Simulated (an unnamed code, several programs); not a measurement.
Fluorite SnO2, relaxed with r2SCAN in the unnamed code (plane waves, PAW): it is cubic, Fm-3m (No. 225); a = 5.067 Å in the conventional setting, 10.84 Å³ an atom. Sn has 8 O at 2.19 Å; O has 4 Sn at 2.19 Å. The cell was then scaled with its shape and fractional coordinates held. No spin polarisation and no zero-point or thermal motion; the cell was built from a prototype and may be hypothetical.

```
V (Å³/atom)  E (meV/atom)
     10.190         31.27
     10.515          7.39
     10.841          0.00
     11.491         24.70
```

Question: Pass a cubic E = c₀ + c₁u + c₂u² + c₃u³, with u = V − 10.759 Å³, through these points.

Answer: c₀ = 0.44, c₁ = -10.906, c₂ = 69.121, c₃ = -12.2105 (meV and Å³).

Question: Where is the minimum, and what bulk modulus follows?

Answer: dE/du = 0 at u = +0.081, so V₀ = 10.84 Å³. B = V₀ d²E/dV² = 10.84 × (2c₂ + 6c₃u) = 10.84 × 132.335 = 1434 meV/Å³, and 1 meV/Å³ is 0.16022 GPa: 230 GPa. A third-order Birch-Murnaghan fit to all five points gives 10.84 Å³ and 227 GPa.

Question: Predict the energy and the pressure at the withheld volume, 11.166 Å³.

Answer: With u = +0.407: E ≈ 6.63 meV and P = −dE/dV ≈ -6.30 GPa. The run gives 6.52 meV and, from its stress, -6.25 GPa.

Time and hardware: 5 of the runs behind this (r2SCAN single point; inputs of 3 atoms) took 2.8 to 3.3 s of wall time each (median 3 s), on 2 threads of Arm Neoverse N1. Launch command: `dft run input.yaml --threads 2 --pin off --max-ram 2764MiB --backend cpu --events-out ev --progress --plain --runs-dir out`. The hosts were shared with other jobs. The unnamed code was a development build.
